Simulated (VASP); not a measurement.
The system is AlCl.

```
Al Cl
1.0
     0.00000    2.84863    2.84863
     2.84863    0.00000    2.84863
     2.84863    2.84863    0.00000
Al Cl
1 1
Direct
  0.50000 0.50000 0.50000
  0.00000 0.00000 0.00000
```

The cell was built by a generator and needn't be a form met in nature.

- Program: VASP 6.6.1
- Task: relaxation of cell and atoms
- Functional: AM05
- Potentials or basis: VASP PAW PBE potentials, release 64 (Al, Cl)
- Cutoff: 600 eV
- k mesh: 8 × 8 × 8
- Occupations: fermi-dirac, width 0.05 eV
- Spin: no spin polarisation

At the start: pressure 4.0 GPa; volume 23.12 Å³/atom.

Problem. How do energy, volume and symmetry change on relaxing?

Solution. Over 4 steps the energy falls by 40.6 meV/atom and the volume is 26.88 Å³/atom (+16.3 %); space group Fm-3m (No. 225, to 0.05 Å).

Step by step:
| step | energy change (eV) | largest force (eV/Å) | pressure (GPa) | volume (Å³) |
| --- | --- | --- | --- | --- |
| 1 | 0.0000 | 0.0000 | 4.00 | 46.23 |
| 2 | -0.0654 | 0.0000 | 1.49 | 50.20 |
| 3 | -0.0806 | 0.0000 | 0.29 | 53.01 |
| 4 | -0.0812 | 0.0000 | -0.02 | 53.76 |

Final structure:
```
Al Cl
1.0
     0.00000    2.99555    2.99555
     2.99555    0.00000    2.99555
     2.99555    2.99555    0.00000
Al Cl
1 1
Direct
  0.50000 0.50000 0.50000
  0.00000 0.00000 0.00000
```

Caveat: the volume moved by over 15 % at a fixed basis, so the end points are rough; the PAW data sets were made with another functional, which shifts forces and pressure a little.

Timing: the AM05 cell relaxation behind this (2 atoms in its input) needed 17 s of wall time on one MPI rank of Intel Xeon 6975P-C (Granite Rapids). The command was `mpirun -np 1 vasp_std > vasp.out`. The host was shared with other jobs.
